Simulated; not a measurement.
**Cu, dhcp: geometry optimisation**

Computed with DFT, RPBE, plane waves (420 eV) with PAW, scalar-relativistic. (PAW data from PBE, frozen cores regenerated.)

k-point mesh 14×14×4, Fermi-Dirac smearing 0.1 eV, no spin polarisation. Cell and atoms relax.

Starting structure:

```
Cu
1.0
     2.55616    0.00000    0.00000
    -1.27808    2.21370    0.00000
     0.00000    0.00000    8.34842
Cu
4
Direct
  0.00000 0.00000 0.00000
  0.00000 0.00000 0.50000
  0.33333 0.66667 0.25000
  0.66667 0.33333 0.75000
```

Task: What cell does the relaxation end in?

Result: P6_3/mmc with a = 2.599 Å, c = 8.484 Å (c/a = 3.265); 12.40 Å³ per atom against 11.81 at the start (5.0 %).

Task: How much energy does the relaxation gain?

Result: 12.1 meV per atom.

The RPBE relaxation behind this (4 atoms in its input) took 26 s of wall time on 2 threads of Arm Neoverse V1. The host was shared, so the time is rough. The program was a development build.
